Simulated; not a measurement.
Method: DFT PBE, scalar-relativistic, plane waves, PAW. Each cell gets a short relaxation within its symmetry: 420 eV, a coarse mesh through Γ, smearing of 0.15 eV, at most 16 steps to 0.08 eV/Å and 0.8 GPa. No spin polarisation. Energies are free energies per atom, good to about 0.1 eV/atom between metallic cells, end volumes are rough, and groups of ends are read at 0.1 Å.

Two trial cells of In2SiH2, not yet relaxed:

A.

```yaml
crystal:
  lattice:
    - [5.05105, 0.00000, 0.00000]
    - [-2.52553, 4.37434, 0.00000]
    - [0.00000, 0.00000, 4.34790]
  atoms:
    - { symbol: In, position: [0.33333, 0.66667, 0.50000] }
    - { symbol: In, position: [0.66667, 0.33333, 0.50000] }
    - { symbol: Si, position: [0.00000, 0.00000, 0.50000] }
    - { symbol: H, position: [0.33333, 0.66667, 0.00000] }
    - { symbol: H, position: [0.66667, 0.33333, 0.00000] }
```

B.

```yaml
crystal:
  lattice:
    - [5.04639, 0.00000, 0.00000]
    - [0.00000, 8.43520, 0.00000]
    - [0.00000, 0.00000, 4.19951]
  atoms:
    - { symbol: In, position: [0.00000, 0.28793, 0.50000] }
    - { symbol: In, position: [0.50000, 0.71207, 0.50000] }
    - { symbol: In, position: [0.00000, 0.71207, 0.50000] }
    - { symbol: In, position: [0.50000, 0.28793, 0.50000] }
    - { symbol: Si, position: [0.25000, 0.50000, 0.04245] }
    - { symbol: Si, position: [0.75000, 0.50000, 0.95755] }
    - { symbol: H, position: [0.89767, 0.00000, 0.25088] }
    - { symbol: H, position: [0.60233, 0.00000, 0.25088] }
    - { symbol: H, position: [0.10233, 0.00000, 0.74912] }
    - { symbol: H, position: [0.39767, 0.00000, 0.74912] }
```

Question: Does the order of the two change on relaxation?

Answer: As given, A is lower by 0.29 eV/atom. Relaxed, B is lower by 0.26 eV/atom, so the order turns round. A goes from P6/mmm at 19.2 Å³/atom to P6/mmm at 18.1 Å³/atom and gains 0.14 eV/atom. B goes from Pmma at 17.9 Å³/atom to Pmma at 22.5 Å³/atom and gains 0.69 eV/atom. The closest pair in A goes from In–H at 2.17 Å to In–H at 1.89 Å. The closest pair in B goes from H–H at 1.49 Å to H–H at 0.75 Å. At the end: counting H or Si atoms around In (for each partner element, those within 1.25 times its shortest distance or 1.15 times the sum of covalent radii, where it is the nearest in units of that sum or under 1.3), A has In 5 and B has In 4. B holds H–H pairs as short as in free H₂ molecules (shortest 0.75 Å); in A the shortest H–H distance is 3.03 Å.

Weakly bound directions are ill-defined at this level, which has no dispersion term (Pmma), and this can change margins and order among such cells. With hydrogen, zero-point motion can shift such differences by 10 meV/atom or more.

Time and hardware: of two of the runs behind this (PBE cell relaxation; inputs of 5 to 10 atoms), the shorter took 7.1 s of wall time and the longer 64 s, on one thread of Arm Neoverse V1. Launch command: `dft run input.yaml --threads 1 --pin off --max-ram 2560MiB --backend cpu --events-out ev --progress --plain --runs-dir out`. The hosts were shared, so the times are rough. The program was a development build.
